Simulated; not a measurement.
**YTl: a single-point run**

Aim: a sound single-point run of YTl. The structure is shown as the input types it.

Program: an electronic-structure code. Level of theory: DFT, PBEsol, all-electron LAPW, scalar-relativistic. These are calculated values, not measurements.

1 further run of the same task is left out (it didn't finish).

### Step 1. Starting point

It takes space group Pm-3m (No. 221, cubic). Conventional cell: a = 3.778 Å, b = 3.778 Å, c = 3.778 Å, α = 90.00°, β = 90.00°, γ = 90.00°. Around Y (site symmetry m-3m) lie 8 Tl at 3.27 Å. Tl (site symmetry m-3m) has 8 Y at 3.27 Å as nearest neighbours.

Structure file:

```
CELL_PARAMETERS angstrom
3.77760 0.00000 0.00000
0.00000 3.77760 0.00000
0.00000 0.00000 3.77760
ATOMIC_POSITIONS crystal
Y 0.50000 0.50000 0.50000
Tl 0.00000 0.00000 0.00000
```

### Step 2. Input and run

The input, input.yaml:

```yaml
crystal:
  lattice:
    - [3.77760313, 0.0, 0.0]
    - [0.0, 3.77760313, 0.0]
    - [0.0, 0.0, 3.77760313]
  atoms:
    - { symbol: "Y", position: [0.5, 0.5, 0.5] }
    - { symbol: Tl, position: [0.0, 0.0, 0.0] }
kpoints:
  mp_grid: { grid: [10, 10, 10] }
  band_path:
    path:
      - [0.0, 0.0, 0.0]
      - [0.0, 0.5, 0.0]
      - [0.5, 0.5, 0.0]
      - [0.0, 0.0, 0.0]
      - [0.5, 0.5, 0.5]
      - [0.0, 0.5, 0.0]
      - [0.5, 0.5, 0.5]
      - [0.5, 0.5, 0.0]
    npoints: 14
scf:
  occupations: { method: methfessel_paxton, width: 1.0 }
  max_iter: 75
hamiltonian:
  xc: pbesol
  pseudopotentials: { kind: all_electron, lapw: { basis_error: 0.001 } }
output:
  forces: true
  stress: true
  eigenvalues: true
  populations: true
```

On the command line:

```console
$ dft run input.yaml --threads 1 --pin off --max-ram 2048MiB --backend cpu --events-out ev --progress --plain --runs-dir out
```

**Question.** How will this run end, and is anything wrong with its input?

The run converged and reported no error. Convergence says nothing about whether the input makes sense.

Look at the input: scf.occupations.method is methfessel_paxton; scf.occupations.width is 1.0. Occupations are smeared over electronvolts, wider than many features of the bands.

The test: set scf.occupations.method to fermi_dirac and scf.occupations.width to 0.05.

Cost: of two timed runs behind this (inputs of 2 atoms), the shorter took 33 s of wall time and the longer 37 s, on one thread of Arm Neoverse V1. The hosts were shared, so the times are rough. The program was a development build.
